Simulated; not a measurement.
Input

```yaml
crystal:
  lattice:
    - [2.6304516997, 0.0, 0.0]
    - [-1.3152258499, 2.2780379954, 0.0]
    - [0.0, 0.0, 8.4456427535]
  atoms:
    - { symbol: Os, position: [0.0, 0.0, 0.0] }
    - { symbol: Os, position: [0.0, 0.0, 0.5] }
    - { symbol: Os, position: [0.3333333333, 0.6666666667, 0.25] }
    - { symbol: Os, position: [0.6666666667, 0.3333333333, 0.75] }
hamiltonian:
  xc: lda
  pseudopotentials:
    kind: paw
    paw:
      Os: "pseudopotentials/Os.paw"
basis:
  ecutwfc: 420
  fft_grid_basis: typed
kpoints:
  mp_grid: { grid: [15, 15, 4], shift: [0, 0, 0] }
magnetization:
  spin_polarized: false
scf:
  occupations: { method: fermi_dirac, width: 0.1 }
  lower_state_search: "off"
output:
  stress: true
  write_density: true
  write_potential: true
  elf: true
  volumetric_format: npy
```

Output

```
Warning: the record states the generating functional pbe (its physics header spells it `PBE`), which answers neither for hamiltonian.xc's functional nor for the lda family's — results may be inconsistent (PPs are generated against a specific XC)
Engine: dft, x86_64-unknown-linux-gnu
Pseudopotentials: kind: paw
Pseudopotential: Os, paw, valence charge 16, recommended cutoff 420 eV (normal) 
Functional definition: SPW92
  exchange = slater_x
  correlation = pw_c
Crystal: 4 atoms, lattice volume = 50.609 Å³
Basis set: ecut = 420 eV, 1019 PW (Γ)
Bands: 39, of which v1, the nominal top of the filled ones, is band 32 counted from 1 (31 counted from 0)
Symmetry: 24 space group operations
Space group: P63/mmc (ITA 194), of the structure as read, at distance tolerance 3.7e-5 Å
k-points: 81 of 900
Non-local potential: Os, projectors of the file, l = 0: 3, l = 1: 2, l = 2: 2, l = 3: 1
PAW form: soft (Blöchl's): semilocal exchange-correlation on the pseudo side does not see the compensation charge
PAW frozen core: Os, regenerated for the run's functional, and the local potential with it (the file was generated under x = pbe(κ = 0.804, μ = 0.2195149727645171), c = pbe(β = 0.06672455060314922))
PAW one-centre angular grid: Os, 590 points (default); XC on 64 Gauss nodes
Initial density: superposition of atomic densities (neutral atoms: chi_scale 0, normalization atom), corrected by the library's trained network
Initial wavefunctions: pseudopotential atomic-orbital guess
Functional: x = slater, c = lda
SCF iter   1: F=—  HF=-44473.033410 eV  |F-HF|=—  |Δ(HF+E_count)|=         —  Δρ=9.99e-3  dr2=3.39e-2  ethr=1.77e-3  ⟨swp⟩=6.0  Hψ=11447  notcnv=0
SCF iter   2: F=—  HF=-44473.032060 eV  |F-HF|=—  |Δ(HF+E_count)|=   1.35e-3  Δρ=5.56e-3  dr2=1.06e-2  ethr=5.30e-5  ⟨swp⟩=1.4  Hψ=3849  notcnv=0
SCF iter   3: F=—  HF=-44473.031403 eV  |F-HF|=—  |Δ(HF+E_count)|=   6.56e-4  Δρ=4.17e-4  dr2=1.18e-4  ethr=1.66e-5  ⟨swp⟩=1.2  Hψ=3215  notcnv=0
SCF iter   4: F=—  HF=-44473.031376 eV  |F-HF|=—  |Δ(HF+E_count)|=   2.75e-5  Δρ=1.13e-4  dr2=7.39e-6  ethr=1.85e-7  ⟨swp⟩=2.0  Hψ=4330  notcnv=0
SCF iter   5: F=—  HF=-44473.031373 eV  |F-HF|=—  |Δ(HF+E_count)|=   2.98e-6  Δρ=2.12e-5  dr2=1.99e-7  ethr=1.15e-8  ⟨swp⟩=2.0  Hψ=4367  notcnv=0
SCF iter   6: F=-44473.031373 eV  HF=-44473.031373 eV  |F-HF|=1.63e-9  |Δ(HF+E_count)|=   9.74e-9  Δρ=2.65e-6  dr2=3.21e-9  ethr=1.56e-10  ⟨swp⟩=8.8  Hψ=17937  notcnv=0
SCF 1 converged in 6 iterations: F = -44473.031373 eV  dr2 = 3.21e-9
SCF converged after 6 iterations
Free energy (F): -44473.031373 eV
Harris-Foulkes:  -44473.031373 eV  (|F-HF|=1.63e-9)
Internal energy: -44472.938892 eV  (E = F + TS)
E sigma→0 (E₀):  -44472.985133 eV
Entropy (-TS):   -0.092480 eV (-23.120 meV/atom)
Fermi energy:    28.907105 eV
--- Per-component energies (eV) ---
  E_band       = -93.430024
  E_kinetic    = 2273.219429
  E_local      = -2765.561596  (includes V_loc(G=0)·N_el)
  E_nonlocal   = 25.140688
  E_hartree    = 1194.270650
  E_xc         = -1069.582523
  E_vxc        = -1147.600884  (∫ρ·V_xc dr)
  E_paw        = -34993.987187  (= ΣΔE_a)
  E_vpaw       = -867.169146  (= ΣTr[D̂ρ^β])
  E_aug_tail   = -0.000234  (compensation charges beyond the density's cutoff)
  E_ewald      = -9137.889057
  E_core_change = 1.450936  (= ΣΔE_core)
  E_smearing   = -0.092480  (= −TS)
  E_closure    = 0.000000  (closes the sum)
  Σ components = -44473.031373   (vs F -44473.031373, Δ=0.00e0)
--- Stress (GPa, compression-positive) ---
       43.193117       0.000000       0.000000
        0.000000      43.193117      -0.000000
        0.000000      -0.000000      47.423520
  P = ⅓ Tr σ = 44.6033 GPa (446.033 kbar)
--- Band table (eV; the first three rows and the last of 81) ---
  k-point 0: bands = ["-57.8368", "-57.7631", "-57.7380", "-57.6634", "-18.0702", "-17.3256", "-17.2856", "-16.7515", "-16.7515", "-16.6463", "-16.6463", "-16.6323", "-16.6323", "-16.5252", "-16.5252", "-16.4801", "17.0951", "19.6457", "19.6481", "20.1392", "24.7430", "24.7815", "25.0552", "25.0552", "25.1164", "25.1164", "25.5007", "25.8407", "25.8407", "26.0081", "26.0081", "27.9201", "27.9201", "28.9019", "28.9207", "28.9207", "30.0345", "30.0345", "31.4858"]
  k-point 1: bands = ["-57.8304", "-57.7856", "-57.7153", "-57.6699", "-18.0139", "-17.6052", "-16.9970", "-16.7430", "-16.7430", "-16.6829", "-16.6829", "-16.5954", "-16.5954", "-16.5453", "-16.5339", "-16.5339", "17.3105", "18.7894", "20.1396", "20.1750", "24.7261", "25.1303", "25.1303", "25.2019", "25.2019", "25.3662", "25.4928", "25.7053", "25.7053", "25.8563", "25.8563", "28.1256", "28.1256", "28.2534", "28.8475", "28.8475", "30.2209", "30.2209", "31.2647"]
  k-point 2: bands = ["-57.8123", "-57.8123", "-57.6884", "-57.6884", "-17.8520", "-17.8520", "-16.7289", "-16.7289", "-16.7190", "-16.7190", "-16.7190", "-16.7190", "-16.5587", "-16.5587", "-16.5587", "-16.5587", "17.9189", "17.9189", "20.2326", "20.2326", "25.0384", "25.0384", "25.2942", "25.2942", "25.2942", "25.2942", "25.5951", "25.5951", "25.5951", "25.5951", "26.8432", "26.8432", "28.5382", "28.5382", "28.5382", "28.5382", "30.7344", "30.7344", "30.7344"]
  k-point 80: bands = ["-57.6518", "-57.6518", "-57.6265", "-57.6265", "-17.6998", "-17.6998", "-17.6313", "-17.6313", "-17.4285", "-17.4285", "-17.3493", "-17.3493", "-16.9128", "-16.9128", "-16.8684", "-16.8684", "21.7441", "21.7441", "22.6132", "22.6132", "23.2197", "23.2197", "23.5299", "23.5299", "25.0224", "25.0224", "25.0447", "25.0447", "27.3229", "27.3229", "28.5365", "28.5365", "30.8041", "30.8041", "31.2175", "31.2175", "35.9293", "35.9293", "37.0631"]
```

Run time: the run behind this (4 atoms in its input) took 1.7 s of wall time on 2 threads (processor not recorded). The program was a development build.
